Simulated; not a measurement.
An input:

```yaml
crystal:
  lattice:
    - [3.6395052123, 0.0, 0.0]
    - [-1.8197526062, 3.1519039711, 0.0]
    - [0.0, 0.0, 5.9110370831]
  atoms:
    - { symbol: Gd, position: [0.3333333333, 0.6666666667, 0.25], spin: 7.588, spin_axis: [0, 0, 1] }
    - { symbol: Gd, position: [0.6666666667, 0.3333333333, 0.75], spin: 7.588, spin_axis: [0, 0, 1] }
hamiltonian:
  xc: r2scan
  pseudopotentials:
    kind: paw_fr
    paw:
      Gd: "pseudopotentials/Gd.paw"
basis:
  ecutwfc: 500
  fft_grid_basis: typed
kpoints:
  mp_grid: { grid: [10, 10, 6], shift: [0, 0, 0] }
magnetization:
  noncollinear: true
  spin_orbit: true
scf:
  occupations: { method: fermi_dirac, width: 0.05 }
```

Terminal output

```
band count auto-derived: 60, from the close of a first SCF at 44 (N_el = 36.0; filled up to band 36; 44 by the electrons, moments and atoms)
Engine: dft, aarch64-unknown-linux-gnu
Pseudopotentials: kind: paw_fr
Pseudopotential: Gd, paw_fr, valence charge 18, recommended cutoff 500 eV (meta_gga) 
Functional definition: r2SCAN
  parameter k0 = 0.174
  parameter k1 = 0.065
  parameter a1 = 4.9479
  exchange = r2scan_x(k0 = k0, k1 = k1, a1 = a1)
  correlation = r2scan_c
Crystal: 2 atoms, lattice volume = 67.808 Å³
Basis set: ecut = 500 eV, 1761 PW (Γ), exchange–correlation on 108×108×180 points (64 copies of the dense FFT grid, shifted against one another)
Bands: 44, of which v1, the nominal top of the filled ones, is band 36 counted from 1 (35 counted from 0)
Symmetry: 12 space group operations + 12 with time reversal
Magnetic group: BNS 194.270 (UNI 1500), of the structure as read, at distance tolerance 4.1e-5 Å
k-points: 56 of 600 (time reversal used)
Projection manifold: j_resolved (fully-relativistic pseudo-atomic orbitals)
Non-local potential: Gd, projectors of the file, l = 0: 3, l = 1: 4, l = 2: 4, l = 3: 6
PAW form: soft (Blöchl's): semilocal exchange-correlation on the pseudo side does not see the compensation charge
PAW frozen core: Gd, regenerated for the run's functional (the file was generated under x = pbe(κ = 0.804, μ = 0.2195149727645171), c = pbe(β = 0.06672455060314922))
PAW one-centre angular grid: Gd, 2702 points (default); XC on 224 Gauss nodes
Initial density: superposition of atomic densities (chi_scale 0.1, normalization cell)
Starting moments: Σ|m| = 15.176 μB on 2 of 2 sites
Initial wavefunctions: pseudopotential atomic-orbital guess
Functional: x = r2scan, c = r2scan; τ floored in thin density (d = 2e-4 eV/Å³)
SCF iter   1: F=—  HF=-18645.901993 eV  |F-HF|=—  |Δ(HF+E_count)|=         —  Δρ=4.81e-1  dr2=2.54e0  dr2_τ=7.78e-1  dr2_m=3.59e1  ethr=3.10e-3  |M|=1.66e1 ∫|m|=1.66e1 μB  |m|>n=0.0e0 m-floor=0.0e0 τ_xc=2.9e-16  β_m=1.00  ⟨swp⟩=7.7  Hψ=13258  notcnv=0
spin=Noncollinear: Kerker preconditioning applied to the charge; magnetization (m_x, m_y, m_z) channels mix plain (no charge-response kernel on spin).
SCF iter   2: F=—  HF=-18636.329148 eV  |F-HF|=—  |Δ(HF+E_count)|=    9.57e0  Δρ=5.54e-2  dr2=9.23e-1  dr2_τ=1.16e-1  dr2_m=4.77e-1  ethr=3.10e-3  |M|=1.60e1 ∫|m|=1.60e1 μB  |m|>n=0.0e0 m-floor=0.0e0 τ_xc=4.0e-3  β_m=1.00  ⟨swp⟩=6.3  Hψ=8768  notcnv=0  defer=1  κ⁻¹=1.0e0(r=1)
SCF iter   3: F=—  HF=-18642.623729 eV  |F-HF|=—  |Δ(HF+E_count)|=    6.29e0  Δρ=1.10e-2  dr2=1.13e-1  dr2_τ=4.18e-3  dr2_m=7.70e-3  ethr=2.56e-3  |M|=1.57e1 ∫|m|=1.57e1 μB  |m|>n=0.0e0 m-floor=0.0e0 τ_xc=5.4e-3  β_m=1.00  ⟨swp⟩=4.4  Hψ=5523  notcnv=0  defer=6  κ⁻¹=1.9e-2(r=2)
...
SCF 2 converged in 2 iterations: F = -18654.798364 eV  dr2 = 8.74e-10
SCF converged after 22 iterations (20 of them on 44 bands)
Stability not checked: this state was not tested for a lower state beside it, because the mixer in use, unlike msr1, does not test its closes by its own steps (another_mixer; see scf.mixing.algorithm and scf.lower_state_search)
Magnetization: |M| = 15.8225 μB,  M = (+0.0000, -0.0000, +15.8225) μB
Absolute magnetization: 15.9039 μB (∫|m|, with the PAW one-centre terms)
  site 0: m = (+0.0000, -0.0000, +7.5610) μB, |m| = 7.5610 μB  (R = 1.50 Å)
  site 1: m = (+0.0000, -0.0000, +7.5610) μB, |m| = 7.5610 μB  (R = 1.50 Å)
Free energy (F): -18654.798364 eV
Harris-Foulkes:  -18654.798364 eV  (|F-HF|=1.68e-8)
Internal energy: -18654.788491 eV  (E = F + TS)
E sigma→0 (E₀):  -18654.793427 eV
Entropy (-TS):   -0.009873 eV (-4.936 meV/atom)
Fermi energy:    12.092845 eV
--- Per-component energies (eV) ---
  E_band       = -109.108523
  E_kinetic    = 806.358767
  E_local      = -4278.033790  (includes V_loc(G=0)·N_el)
  E_nonlocal   = 566.552625
  E_hartree    = 1759.989210
  E_xc         = -450.619828
  E_vxc        = -565.363144  (∫ρ·V_xc dr)
  E_paw        = -12896.455199  (= ΣΔE_a)
  E_vpaw       = -189.266902  (= ΣTr[D̂ρ^β])
  E_aug_tail   = 0.000000  (compensation charges beyond the density's cutoff)
  E_vtau       = 30.665922  (kinetic-family band-sum trace: ∫τ·v_τ [+ j·A + Jᵃ·Aᵃ] dr)
  E_ewald      = -4163.258161
  E_core_change = 0.677886  (= ΣΔE_core)
  E_smearing   = -0.009873  (= −TS)
  E_closure    = 0.000000  (closes the sum)
  Σ components = -18654.798364   (vs F -18654.798364, Δ=0.00e0)
--- Band table (eV; the first three rows and the last of 56) ---
  k-point 0: bands = ["-35.2143", "-35.1526", "-31.3914", "-31.3136", "-14.2926", "-14.1693", "-13.6866", "-13.2696", "-10.4435", "-10.3406", "-9.2749", "-8.9317", "-8.9218", "-8.1790", "-7.7012", "-7.5854", "6.0254", "6.0486", "6.1540", "6.1726", "6.2641", "6.2945", "6.3159", "6.3849", "6.4148", "6.4861", "6.5392", "6.5963", "6.6165", "6.7282", "6.7509", "7.9805", "9.0695", "10.9680", "12.4155", "13.0994", "13.1701", "13.1981", "13.2317", "13.2349", "13.2921", "13.3379", "13.3586", "13.4009", "13.4641", "13.5384", "13.6532", "13.6658", "13.6750", "13.7072", "13.7516", "13.9055", "13.9246", "13.9291", "14.2835", "14.4486", "14.6250", "14.6410", "14.8148", "14.9358"]
  k-point 1: bands = ["-35.2102", "-35.1568", "-31.3862", "-31.3188", "-14.2842", "-14.1774", "-13.6589", "-13.2977", "-10.4367", "-10.3476", "-9.2540", "-8.9486", "-8.8851", "-8.2338", "-7.6935", "-7.5932", "6.0341", "6.0482", "6.1548", "6.1707", "6.2666", "6.2988", "6.3111", "6.3768", "6.4908", "6.5370", "6.5819", "6.5994", "6.6173", "6.7291", "6.7709", "8.1739", "8.9887", "10.8100", "12.1757", "12.9977", "13.0365", "13.1011", "13.1797", "13.2487", "13.2917", "13.2943", "13.3505", "13.3725", "13.4670", "13.5290", "13.5456", "13.6661", "13.6877", "13.7359", "13.7769", "13.7841", "13.9093", "13.9293", "14.2202", "14.5411", "14.6368", "14.7025", "14.8641", "14.9250"]
  k-point 2: bands = ["-35.1989", "-35.1681", "-31.3721", "-31.3332", "-14.2613", "-14.1997", "-13.5829", "-13.3744", "-10.4180", "-10.3665", "-9.1951", "-9.0193", "-8.7554", "-8.3800", "-7.6724", "-7.6145", "6.0422", "6.0472", "6.1571", "6.1663", "6.2739", "6.2992", "6.3122", "6.3566", "6.5028", "6.5298", "6.6066", "6.6176", "6.7212", "6.7305", "7.1689", "8.6205", "8.7159", "10.2820", "11.8990", "12.5237", "12.9827", "13.0314", "13.1667", "13.1979", "13.2778", "13.2924", "13.3046", "13.3051", "13.3462", "13.4767", "13.4977", "13.5097", "13.7048", "13.7258", "13.7799", "13.8088", "13.9194", "13.9337", "14.1681", "14.4407", "14.4837", "14.6036", "14.8427", "15.0446"]
  k-point 55: bands = ["-35.1407", "-35.1407", "-31.2969", "-31.2969", "-14.4644", "-14.4347", "-13.5190", "-13.4995", "-10.8085", "-10.7705", "-9.3448", "-9.3446", "-8.6250", "-8.5142", "-8.1373", "-7.9918", "6.0531", "6.0595", "6.1656", "6.1788", "6.2535", "6.2574", "6.3789", "6.3796", "6.4744", "6.4803", "6.6076", "6.6234", "6.7231", "6.7305", "10.5693", "10.6153", "11.2677", "11.3549", "11.5261", "11.6524", "11.6718", "11.6890", "12.4692", "12.4962", "13.2483", "13.2740", "13.3570", "13.3895", "13.4708", "13.5207", "13.5244", "13.5569", "13.6272", "13.6741", "13.8674", "13.9120", "13.9317", "14.0223", "14.2478", "14.2966", "14.3397", "14.4997", "15.6626", "15.7619"]
```

The f occupation was not exhaustively searched.

The run behind this (2 atoms in its input) took 3.1 min on 4 threads (processor not recorded). The program was a development build.
